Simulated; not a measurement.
# Calculated gradients around a point defect for LiCl with a Cl vacancy

Defect: a Cl vacancy, cell charge +1, 53 atoms; a supercell of LiCl (rock salt type, Fm-3m) built from a Materials Project structure (computed, not necessarily an observed phase), with the ions relaxed around the defect (PBE).

```cif
data_Li27Cl26
_symmetry_space_group_name_H-M 'Fm-3m'
_symmetry_Int_Tables_number 225
_cell_length_a 15.2527
_cell_length_b 15.2527
_cell_length_c 15.2527
_cell_angle_alpha 90.000
_cell_angle_beta 90.000
_cell_angle_gamma 90.000
loop_
_atom_site_label
_atom_site_type_symbol
_atom_site_symmetry_multiplicity
_atom_site_Wyckoff_symbol
_atom_site_fract_x
_atom_site_fract_y
_atom_site_fract_z
Li1 Li 32 f 0.3329 0.8329 0.8329
Li2 Li 24 e 0.5000 0.0000 0.8164
Li6 Li 48 h 0.8327 0.1673 0.0000
Li27 Li 4 a 0.0000 0.5000 0.5000
Cl28 Cl 48 i 0.6635 0.1635 0.0000
Cl31 Cl 32 f 0.8336 0.1664 0.1664
Cl41 Cl 24 e 0.0000 0.5000 0.3361
```

One atom of each set is listed; the run and its k-mesh use a cell of 53 atoms with edges of 10.79, 10.79, 10.79 Å.

The vacancy sits at fractional position (0.5000, 0.0000, 0.0000).

Computed with an electronic-structure code: DFT, r2SCAN, plane waves and PAW, scalar-relativistic, 500 eV cutoff, Γ-centred 2×2×2 k-points, Fermi–Dirac smearing 0.01 eV, cell charge +1.

V_zz is the principal component of the electric field gradient with the largest magnitude, η = (V_xx − V_yy)/V_zz and C_Q = eQV_zz/h.

Moments used: Q(7Li) = -40.10 mb; Q(35Cl) = -81.12 mb.

Question: List the sites by distance from the defect with their parameters.

Answer: The run is not spin-polarised.

```json
{"site": "Li2", "atoms alike": "6", "distance (Å)": "2.80", "to the next image (Å)": "9.02", "V_zz (10²¹ V/m²)": "0.061", "η": "0.00", "C_Q (MHz)": "-0.060"}
{"site": "Cl28", "atoms alike": "12", "distance (Å)": "3.53", "to the next image (Å)": "7.26", "V_zz (10²¹ V/m²)": "-1.15", "η": "0.60", "C_Q (MHz)": "2.25"}
{"site": "Li1", "atoms alike": "8", "distance (Å)": "4.41", "to the next image (Å)": "7.62", "V_zz (10²¹ V/m²)": "-0.007", "η": "0.00", "C_Q (MHz)": "0.006"}
{"site": "Cl41", "atoms alike": "6", "distance (Å)": "5.13", "to the next image (Å)": "8.03", "V_zz (10²¹ V/m²)": "0.16", "η": "0.00", "C_Q (MHz)": "-0.317"}
{"site": "Li6", "atoms alike": "12", "distance (Å)": "5.68", "to the next image (Å)": "5.68", "V_zz (10²¹ V/m²)": "-0.020", "η": "0.16", "C_Q (MHz)": "0.019"}
{"site": "Cl31", "atoms alike": "8", "distance (Å)": "6.23", "to the next image (Å)": "6.23", "V_zz (10²¹ V/m²)": "-0.35", "η": "0.00", "C_Q (MHz)": "0.677"}
{"site": "Li27", "atoms alike": "1", "distance (Å)": "7.63", "to the next image (Å)": "7.63", "V_zz (10²¹ V/m²)": "0.00", "η": "–", "C_Q (MHz)": "0"}
```

In the pure host every site is cubic and has no gradient, so all of these come from the defect and its images; values under about 0.05 can also be noise of the relaxation.

The defect repeats with the cell of 53 atoms, so it feels its images. Li6, Cl31 and Li27 lie about as near to a second image as to the first, so V_zz and η there (zeros too) aren't those beside a lone defect. A uniform background compensates the cell's charge. With these PAW files V_zz is typically within 2 to 3 % of all-electron values, but misses above 10 % occur on Li.

Hardware: 1 thread of Arm Neoverse V1 (aarch64; 8 cores open to the job, memory cap 3.0 GiB, no GPU), a shared host with a load of 0.7 a core. Wall time 2.7 min, CPU time 2.7 min, peak memory 2.5 GiB.
